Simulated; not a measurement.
Input and command of a plane-wave DFT calculation:

```yaml
crystal:
  lattice:
    - [-4.0393573155, 0.0, 0.0]
    - [0.0, 0.0, -4.4287840881]
    - [1.0e-10, -6.9963721004, 0.0]
  atoms:
    - { symbol: Be, position: [1.0, 0.5, 1.0] }
    - { symbol: Be, position: [0.5, 0.5, 0.5] }
    - { symbol: Be, position: [0.0, 0.0, 0.6666666667] }
    - { symbol: Be, position: [0.5, 0.0, 0.1666666667] }
    - { symbol: Be, position: [0.5, 0.0, 0.8333333333] }
    - { symbol: Be, position: [1.0, 0.0, 0.3333333333] }
    - { symbol: Au, position: [0.5, 0.0, 0.5] }
    - { symbol: Au, position: [1.0, 0.0, 0.0] }
basis:
  ecutwfc: 420
kpoints:
  mp_grid: { grid: [6, 6, 4] }
hamiltonian:
  xc: pbe
scf:
  occupations: { method: gaussian, width: 0.1 }
output:
  forces: true
  stress: true
  eigenvalues: true
```

```bash
dft run input.yaml --threads 1 --pin off --max-ram 2560MiB --backend cpu --events-out ev --progress --plain --runs-dir out
```

Processor: Intel(R) Xeon(R) Platinum 8259CL CPU @ 2.50GHz (Skylake/Cascade Lake), 1 thread, on a host shared with other jobs.

**Question.** Estimate time, memory and problem size.

**Answer.** About 21 s on 1 thread of Intel(R) Xeon(R) Platinum 8259CL CPU @ 2.50GHz (Skylake/Cascade Lake) (shared host), peak memory 0.5 GiB. It solves 33 bands at 48 k points (the mesh reduced by the symmetry that the task leaves, which can be less than the crystal's) with about 2445 plane waves, in 7 SCF iterations.
